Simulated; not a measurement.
# The blue phosphorene monolayer under a gate

How does the blue phosphorene monolayer take up charge from its gate?

Calculated with an electronic-structure code; plane-wave DFT, PBE-D3(BJ), built-in PAW, in the first sound run; inputs show where later runs differ.

## Step 1: Set-up

The cell holds 2 atoms: 2 P. Its edges and angles: a = 3.280 Å, b = 3.280 Å, c = 33.440 Å, α = 90.0°, β = 90.0°, γ = 120.0°. Vacuum lies along c.

## Step 2: Relaxation

The starting cell is a guess, so the in-plane lattice and the atoms are relaxed first, with the slab cut off from its images along the normal.

File input.yaml:

```yaml
crystal:
  lattice:
    - [3.28, 0.0, 0.0]
    - [-1.64, 2.8405633244, 0.0]
    - [0.0, 0.0, 33.4399999991]
  atoms:
    - { symbol: P, position: [0.6666666667, 0.3333333333, 0.4814593302] }
    - { symbol: P, position: [0.3333333333, 0.6666666667, 0.5185406698] }
  periodic: [true, true, false]
kpoints:
  mp_grid: { grid: [12, 12, 1] }
hamiltonian:
  xc: pbe
  dispersion: d3bj
scf:
  occupations: { method: fermi_dirac, width: 0.05 }
  convergence: { dr2_threshold: 1.0e-09 }
relax:
  f_tol: 0.004
  max_steps: 90
  cell: {}
output:
  write_potential: true
  write_density: true
  volumetric_format: npy
```

Started as:

```console
$ dft run input.yaml --threads 4 --pin off --max-ram 8192MiB --backend cpu --events-out ev --progress --plain --runs-dir out
```

Numbers of over 12 decimals in the logs are rounded to 6 here.

Log:

```text
Warning: relax.cell: scf.convergence.dr2_threshold = 1e-9 eV is looser than the 1.58305999271e-10 eV advised for a relaxation that steers and ends on the stress (1e-10 eV for each atom of the cell: 2, times the square of relax.cell.stress_2d_tol = 0.05 N/m over 11.2 Å (the atoms' height at the walk's start and 5 Å past either face), 4.448e-2 GPa, over a crystal's default 0.05). What an SCF threshold leaves in a stress goes as its square root, and in the free energy as the threshold itself, and one threshold admits the most on a small cell: [figures from the program's tests cut] Set scf.convergence.dr2_threshold to 1.58305999271e-10 eV or tighter. [rest of the remark cut]
Engine: dft, x86_64-unknown-linux-gnu
Pseudopotentials: kind: paw
Pseudopotential: P, paw, valence charge 5, recommended cutoff 420 eV (normal), P.paw
Functional definition: PBE
  parameter kappa = 0.804
  parameter beta = 0.066725
  exchange = pbe_x(kappa = kappa, mu = beta*pi^2/3)
  correlation = pbe_c(beta = beta)
Crystal: 2 atoms, lattice volume = 311.562 Å³
Basis set: ecut = 420 eV, 6231 PW (Γ), exchange–correlation on 48×48×450 points (8 copies of the dense FFT grid, shifted against one another)
Bands: 9, of which v1, the nominal top of the filled ones, is band 5 counted from 1 (4 counted from 0)
Symmetry: 12 space group operations
Space group: P-3m1 (ITA 164), of the structure as read, at distance tolerance 6.8e-5 Å
k-points: 19 of 144
Non-local potential: P, projectors of the file, l = 0: 2, l = 1: 2, l = 2: 2
PAW form: soft (Blöchl's): semilocal exchange-correlation on the pseudo side does not see the compensation charge
PAW one-centre angular grid: P, 110 points (default); XC on 64 Gauss nodes
Initial density: superposition of atomic densities (neutral atoms: chi_scale 0, normalization atom), corrected by the library's trained network
Initial wavefunctions: pseudopotential atomic-orbital guess
Functional: x = pbe(κ = 0.804, μ = 0.219515), c = pbe(β = 0.066725)
SCF iter   1: F=—  HF=-1511.745277 eV  |F-HF|=—  |Δ(HF+E_count)|=         —  Δρ=1.12e-3  dr2=4.33e-3  ethr=1.77e-3  ⟨swp⟩=12.6  Hψ=2429  notcnv=0
preconditioner: auto → none  [insulator: Δε(μ)=1.877 eV  Ē_g=10.017 eV  σ=0.050 eV  W_gap=1.00  n_scr=16 (ndim 8)  ℏωp=6.7 eV  f_vac=0.817  D(μ)=0.00/eV (n_scr^D=0)  ε∞_Penn≈1.4]
SCF iter   2: F=—  HF=-1511.744161 eV  |F-HF|=—  |Δ(HF+E_count)|=   1.12e-3  Δρ=4.20e-4  dr2=4.44e-4  ethr=4.33e-5  ⟨swp⟩=3.6  Hψ=558  notcnv=0
SCF iter   3: F=—  HF=-1511.744157 eV  |F-HF|=—  |Δ(HF+E_count)|=   3.93e-6  Δρ=8.81e-5  dr2=1.10e-5  ethr=4.44e-6  ⟨swp⟩=2.8  Hψ=349  notcnv=0
SCF iter   4: F=—  HF=-1511.744177 eV  |F-HF|=—  |Δ(HF+E_count)|=   2.01e-5  Δρ=1.57e-5  dr2=3.24e-7  ethr=1.10e-7  ⟨swp⟩=2.8  Hψ=332  notcnv=0
SCF iter   5: F=—  HF=-1511.744150 eV  |F-HF|=—  |Δ(HF+E_count)|=   2.64e-5  Δρ=1.82e-6  dr2=5.35e-9  ethr=3.24e-9  ⟨swp⟩=3.5  Hψ=349  notcnv=0
SCF iter   6: F=-1511.744150 eV  HF=-1511.744150 eV  |F-HF|=5.04e-10  |Δ(HF+E_count)|=   9.06e-9  Δρ=1.32e-7  dr2=2.94e-11  ethr=1.00e-11  ⟨swp⟩=12.5  Hψ=1250  notcnv=0
SCF 1 converged in 6 iterations: F = -1511.744150 eV  dr2 = 2.94e-11
  greatest PAW one-centre occupation: 0.818 electrons in one spin orbital (limit 2), on the P atom at site 1 (counted from 0), in its partial waves of l = 0
relax step   1: F+E_penalty+E_count = -1511.74415038 eV  Δ(F+E_penalty+E_count) = +0.000e0 eV  max|allowed force component| = 2.329e-3 eV/Å  Δτ_max = 0.0000 Å  P = -0.707 N/m  Ω = 311.562 Å³  fix = [c, alpha, beta]  reactions: c +0.000 N/m  (6 SCF iters, accepted)
Crystal: 2 atoms, lattice volume = 307.785 Å³
Basis set: ecut = 420 eV, 6147 PW (Γ), exchange–correlation on 48×48×450 points (8 copies of the dense FFT grid, shifted against one another)
Initial density: handed on by an earlier stage of this run
Initial wavefunctions: those handed on with the density
iter 1 solved again at ethr=1.17e-5 eV; its pass at ethr=3.10e-3 eV (dr2=1.17e-3 eV) is discarded
SCF iter   1: F=—  HF=-1511.747168 eV  |F-HF|=—  |Δ(HF+E_count)|=         —  Δρ=3.84e-4  dr2=1.07e-3  ethr=1.17e-5  ⟨swp⟩=3.5  Hψ=2044  notcnv=0
preconditioner: auto → none  [insulator: Δε(μ)=1.973 eV  Ē_g=10.048 eV  σ=0.050 eV  W_gap=1.00  n_scr=16 (ndim 8)  ℏωp=6.7 eV  f_vac=0.814  D(μ)=0.00/eV (n_scr^D=0)  ε∞_Penn≈1.4]
SCF iter   2: F=—  HF=-1511.746746 eV  |F-HF|=—  |Δ(HF+E_count)|=   4.22e-4  Δρ=1.04e-4  dr2=2.13e-5  ethr=1.07e-5  ⟨swp⟩=2.0  Hψ=241  notcnv=0
SCF iter   3: F=—  HF=-1511.746742 eV  |F-HF|=—  |Δ(HF+E_count)|=   3.99e-6  Δρ=4.67e-5  dr2=3.75e-6  ethr=2.13e-7  ⟨swp⟩=3.0  Hψ=321  notcnv=0
SCF iter   4: F=—  HF=-1511.746743 eV  |F-HF|=—  |Δ(HF+E_count)|=   7.71e-7  Δρ=6.03e-6  dr2=1.03e-7  ethr=3.75e-8  ⟨swp⟩=2.8  Hψ=290  notcnv=0
SCF iter   5: F=—  HF=-1511.746717 eV  |F-HF|=—  |Δ(HF+E_count)|=   2.61e-5  Δρ=9.71e-7  dr2=5.50e-9  ethr=1.03e-9  ⟨swp⟩=3.5  Hψ=357  notcnv=0
SCF iter   6: F=-1511.746717 eV  HF=-1511.746717 eV  |F-HF|=4.32e-11  |Δ(HF+E_count)|=   1.97e-9  Δρ=1.78e-7  dr2=1.05e-10  ethr=1.00e-11  ⟨swp⟩=11.7  Hψ=1179  notcnv=0
SCF 2 converged in 6 iterations: F = -1511.746717 eV  dr2 = 1.05e-10
relax step   2: F+E_penalty+E_count = -1511.74671675 eV  Δ(F+E_penalty+E_count) = -2.566e-3 eV  max|allowed force component| = 1.456e-1 eV/Å  Δτ_max = 0.0065 Å  P = -0.272 N/m  Ω = 307.785 Å³  energy of the carried Pulay correction = +6.231e-5 eV  fix = [c, alpha, beta]  reactions: c -0.000 N/m  (6 SCF iters, accepted)
Crystal: 2 atoms, lattice volume = 304.147 Å³
Basis set: ecut = 420 eV, 6039 PW (Γ), exchange–correlation on 48×48×450 points (8 copies of the dense FFT grid, shifted against one another)
iter 1 solved again at ethr=7.34e-6 eV; its pass at ethr=3.10e-3 eV (dr2=7.34e-4 eV) is discarded
SCF iter   1: F=—  HF=-1511.744869 eV  |F-HF|=—  |Δ(HF+E_count)|=         —  Δρ=5.07e-4  dr2=7.46e-4  ethr=7.34e-6  ⟨swp⟩=4.2  Hψ=2161  notcnv=0
preconditioner: auto → none  [insulator: Δε(μ)=1.958 eV  Ē_g=10.161 eV  σ=0.050 eV  W_gap=1.00  n_scr=16 (ndim 8)  ℏωp=6.7 eV  f_vac=0.814  D(μ)=0.00/eV (n_scr^D=0)  ε∞_Penn≈1.4]
SCF iter   2: F=—  HF=-1511.744669 eV  |F-HF|=—  |Δ(HF+E_count)|=   2.00e-4  Δρ=2.05e-4  dr2=1.00e-4  ethr=7.34e-6  ⟨swp⟩=2.0  Hψ=250  notcnv=0
SCF iter   3: F=—  HF=-1511.744653 eV  |F-HF|=—  |Δ(HF+E_count)|=   1.63e-5  Δρ=2.79e-5  dr2=1.24e-6  ethr=1.00e-6  ⟨swp⟩=2.6  Hψ=292  notcnv=0
SCF iter   4: F=—  HF=-1511.744630 eV  |F-HF|=—  |Δ(HF+E_count)|=   2.36e-5  Δρ=4.22e-6  dr2=8.85e-8  ethr=1.24e-8  ⟨swp⟩=3.2  Hψ=342  notcnv=0
SCF iter   5: F=—  HF=-1511.744630 eV  |F-HF|=—  |Δ(HF+E_count)|=   1.67e-8  Δρ=1.18e-6  dr2=2.80e-9  ethr=8.85e-10  ⟨swp⟩=2.9  Hψ=297  notcnv=0
SCF iter   6: F=-1511.744630 eV  HF=-1511.744630 eV  |F-HF|=8.96e-11  |Δ(HF+E_count)|=  8.13e-10  Δρ=2.30e-7  dr2=7.31e-11  ethr=1.00e-11  ⟨swp⟩=11.7  Hψ=1184  notcnv=0
SCF 3 converged in 6 iterations: F = -1511.744630 eV  dr2 = 7.31e-11
relax step   3: F+E_penalty+E_count = -1511.74462955 eV  Δ(F+E_penalty+E_count) = +2.087e-3 eV  max|allowed force component| = 2.754e-1 eV/Å  Δτ_max = 0.0104 Å  P = +0.533 N/m  Ω = 304.147 Å³  energy of the carried Pulay correction = +1.230e-4 eV  fix = [c, alpha, beta]  (6 SCF iters, rejected (line search))
[...]
relax step   4: F+E_penalty+E_count = -1511.74759803 eV  Δ(F+E_penalty+E_count) = -8.813e-4 eV  max|allowed force component| = 2.732e-3 eV/Å  Δτ_max = 0.0036 Å  P = -0.008 N/m  Ω = 306.563 Å³  energy of the carried Pulay correction = +8.263e-5 eV  fix = [c, alpha, beta]  reactions: c -0.000 N/m  (6 SCF iters, accepted)
Initial wavefunctions: pseudopotential atomic-orbital guess (no wavefunctions were taken with the density)
iter 1 solved again at ethr=2.84e-6 eV; its pass at ethr=3.10e-3 eV (dr2=2.84e-4 eV) is discarded
SCF iter   1: F=—  HF=-1511.747553 eV  |F-HF|=—  |Δ(HF+E_count)|=         —  Δρ=4.21e-6  dr2=5.64e-9  ethr=2.84e-6  ⟨swp⟩=4.6  Hψ=3106  notcnv=0
eigensolver tolerance schedule: the retry pair's looser diagonalisation over-reported the residual by 50267.89 of it (diagonalisation noise at an unbounded share of the residual, at the tolerance the schedule requests for it); recorded, not acted on — ethr = c·dr2/N_el stays at c = 1.0e-1
preconditioner: auto → none  [insulator: Δε(μ)=1.980 eV  Ē_g=10.079 eV  σ=0.050 eV  W_gap=1.00  n_scr=16 (ndim 8)  ℏωp=6.7 eV  f_vac=0.814  D(μ)=0.00/eV (n_scr^D=0)  ε∞_Penn≈1.4]
SCF iter   2: F=—  HF=-1511.747527 eV  |F-HF|=—  |Δ(HF+E_count)|=   2.53e-5  Δρ=2.21e-6  dr2=1.74e-9  ethr=5.64e-11  ⟨swp⟩=6.1  Hψ=608  notcnv=0
SCF iter   3: F=-1511.747527 eV  HF=-1511.747527 eV  |F-HF|=2.39e-9  |Δ(HF+E_count)|=   1.15e-8  Δρ=9.16e-7  dr2=2.84e-10  ethr=1.00e-11  ⟨swp⟩=16.1  Hψ=1627  notcnv=0
SCF 5 converged in 3 iterations: F = -1511.747527 eV  dr2 = 2.84e-10
relax step   5: F+E_penalty+E_count = -1511.74752747 eV  Δ(F+E_penalty+E_count) = +7.056e-5 eV  max|allowed force component| = 2.686e-3 eV/Å  Δτ_max = 0.0000 Å  P = -0.011 N/m  Ω = 306.563 Å³  fix = [c, alpha, beta]  reactions: c -0.000 N/m  stress off target by 1.06e-2 N/m on what of the cell is left free  SCF on the basis re-selected at this cell (its energy is not comparable with the rows above)  (3 SCF iters)
basis re-selected at this cell: Δ(F+E_penalty+E_count) = +7.056e-5 eV, ΔP = -0.002 N/m vs the last step (what re-selecting the basis moved, of the pressure what is left beyond the Pulay correction that the steps carried, after the strain that the cell walked since its last selection, with what the two solves' SCF thresholds leave and, on support functions, any second-order correction that the steps lacked; it is no m [...]
WARN: The output density's exchange-correlation potential varies sharply where the density is thin. Do not read a vacuum level from v_tot or v_xc, or from such a field of the output density. On a cell that repeats whose density bears no net charge and no dipole along the vacuum's axis use v_es (v_loc + v_h of the components); under efield.dipole_correction with no amplitude use v_es + v_field, which holds any externa [...]
SCF converged after 3 iterations
Free energy (F): -1511.747527 eV
Harris-Foulkes:  -1511.747527 eV  (|F-HF|=2.39e-9)
Internal energy: -1511.747527 eV  (E = F + TS)
E sigma→0 (E₀):  -1511.747527 eV
Fermi energy:    -5.183369 eV
--- Per-component energies (eV) ---
  E_band       = -113.859628
  E_kinetic    = 139.160972
  E_local      = -7396.744457  (includes V_loc(G=0)·N_el)
  E_nonlocal   = 68.018352
  E_hartree    = 3605.505521
  E_xc         = -122.036770
  E_vxc        = -120.221589  (∫ρ·V_xc dr)
  E_paw        = -1138.685960  (= ΣΔE_a)
  E_vpaw       = -15.083920  (= ΣTr[D̂ρ^β])
  E_aug_tail   = 0.000007  (compensation charges beyond the density's cutoff)
  E_ewald      = 3333.462343
  E_disp       = -0.427535  (pairwise vdW)
  E_smearing   = -0.000000  (= −TS)
  E_closure    = -0.000000  (closes the sum)
  Σ components = -1511.747527   (vs F -1511.747527, Δ=0.00e0)
--- Forces (eV/Å), atoms counted from 1 ---
  atom   1  P      0.00000000     0.00000000     0.00268624
  atom   2  P     -0.00000000    -0.00000000    -0.00268624
  max |Σ_I F_I| component: 3.70e-17 eV/Å
--- 2D stress c σ (N/m, compression-positive) ---
       -0.010635       0.000000       0.000000
        0.000000      -0.010635       0.000000
        0.000000       0.000000      -0.000000
  P = ½ c Tr σ = -0.0106 N/m
--- Band table (eV; the first three rows and the last of 19) ---
  k-point 0: bands = ["-20.3977", "-12.6358", "-6.6414", "-6.1979", "-6.1979", "-2.1705", "-2.1688", "-2.1688", "-0.8365"]
  k-point 1: bands = ["-20.2838", "-12.5559", "-7.0988", "-6.5722", "-6.4548", "-2.4777", "-1.8430 (-1.8430°)", "-1.3274", "-0.6835"]
  k-point 2: bands = ["-19.9440", "-12.3581", "-8.7293", "-7.0066", "-6.3939", "-3.1673", "-1.1942 (-1.1942°)", "-0.4605", "-0.2418"]
  k-point 18: bands = ["-15.8188", "-15.8188", "-11.5770", "-7.9030", "-7.9030", "-4.0386", "-0.6151", "-0.6151", "2.1625"]
  ° read free of the cell's end (the report's vacuum.weakly_bound_levels)
--- Relaxed structure (4 steps of the walk, 3 accepted, 1 SCFs on fresh bases) ---
  F+E_penalty+E_count = -1511.74752747 eV   max|allowed force component| = 2.686e-3 eV/Å   (the final SCF, on the basis selected at the relaxed cell)
  cell:  # Å, volume = 306.5628 Å³
    - [3.253578, 0, 0]
    - [-1.626789, 2.817681, 0]
    - [0, 0, 33.4399999991]
  atoms:
    - { symbol: P, position: [0.666667, 0.333333, 0.481372] }
    - { symbol: P, position: [0.333333, 0.666667, 0.518628] }
```

Run time: 7.2 s. Hardware: 4 threads of Intel Xeon Platinum 8488C (Sapphire Rapids), shared host; peak memory 0.61 GiB; 21 s of CPU time.

The steps of the relaxation:

| step | energy less that of the first step (eV) | largest force component (eV/Å) | volume (Å³) |
| --- | --- | --- | --- |
| 1 | 0.0000 | 0.0023 | 311.56 |
| 2 | -0.0026 | 0.1456 | 307.78 |
| 3 | -0.0005 | 0.2754 | 304.15 |
| 4 | -0.0034 | 0.0027 | 306.56 |
| 5* | -0.0034 | 0.0027 | 306.56 |

Relaxation steps marked * repeat the geometry before them on a plane-wave basis chosen anew for their cell, so energy and pressure can jump there. Relaxation step 3 was tried and not accepted.

The run keeps the 12 symmetry operations that it works with, so distortions that break them were not tested.

| cell as run | before | after | change |
| --- | --- | --- | --- |
| a (Å) | 3.280 | 3.254 | -0.8 % |
| b (Å) | 3.280 | 3.254 | -0.8 % |

Final coordinates:

```xyz
2
Lattice="3.2536 0.0000 0.0000 -1.6268 2.8177 0.0000 0.0000 0.0000 33.4400" Properties=species:S:1:pos:R:3
P     1.6268    0.9392   16.0971
P     0.0000    1.8785   17.3429
```

This step gave:

```yaml
gap_on_the_k_mesh: 1.980 eV
```

The lattice constant a goes from 3.280 to 3.254 Å.

(Continued in part 2 of 4.)

[Logs are printed without paths, hosts, clocks, repeated set-up lines and the standing remarks that a program may print on its own settings, such as how far it seeks lower states.]

[Hosts, paths, dates, database ids (printed as entryN), source tags and the programs' standing remarks are cut or masked in the printed files.]

[Maps of the electrostatic potential energy from the program leave out the sawtooth potential of an applied field or a dipole correction, so their vacuum need not be flat; planar profiles and work functions include it.]
